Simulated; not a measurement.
**Relaxing RhPb**

The calculation used an electronic-structure code, DFT PBE, scalar-relativistic, plane waves, PAW. Cutoff 420 eV, Γ-centred k mesh, Gaussian smearing, no spin polarisation in the final step.

The start puts RhPb on the NaTl (B32) structure type (Fd-3m, No. 227), with Rh in place of Na, Pb in place of Tl, at a guessed volume.

```
Rh Pb
1.0
     0.00000    3.49715    3.49715
     3.49715    0.00000    3.49715
     3.49715    3.49715    0.00000
Rh Pb
2 2
Direct
  0.50000 0.50000 0.50000
  0.75000 0.75000 0.75000
  0.00000 0.00000 0.00000
  0.25000 0.25000 0.25000
```

Cell and atoms relax at zero pressure; the relaxation can't lower the symmetry of the start. After a coarse first stage the cell is made exact in the group found at 0.06 Å.

Formation energies are uncorrected and refer to the elements' standard structures at the same level.

Problem. Describe the relaxed structure.

Solution. It keeps Fd-3m (No. 227). The result has the NaTl (B32) structure. Conventional cell: a = 6.863 Å. Rh has 4 Pb at 2.97 Å, 4 Rh at 2.97 Å and 6 Pb at 3.43 Å; Pb has 4 Pb at 2.97 Å, 4 Rh at 2.97 Å and 6 Rh at 3.43 Å.

```
Rh Pb
1.0
     0.00000    3.43131    3.43131
     3.43131    0.00000    3.43131
     3.43131    3.43131    0.00000
Rh Pb
2 2
Direct
  0.50000 0.50000 0.50000
  0.75000 0.75000 0.75000
  0.00000 0.00000 0.00000
  0.25000 0.25000 0.25000
```

Problem. What are its volume, energy, density and gap?

Solution. The volume per atom is 20.20 Å³. The density is 12.75 g/cm³, the energy over the elements is 0.36 eV/atom and the gap on the 12×12×12 mesh is 0 eV (a metal).

The final run used a 12×12×12 mesh on its 4-atom cell and 0.10 eV smearing. The k mesh leaves about 4 meV/atom of noise in metals. Spin–orbit coupling is left out. A structure relaxed within its symmetry needn't be a true minimum. The steps took of the order of 30 core-seconds in all.

Cost: 3 runs of about 0.52 core-minutes in all, on Intel Xeon 6975P-C (Granite Rapids) (shared hosts).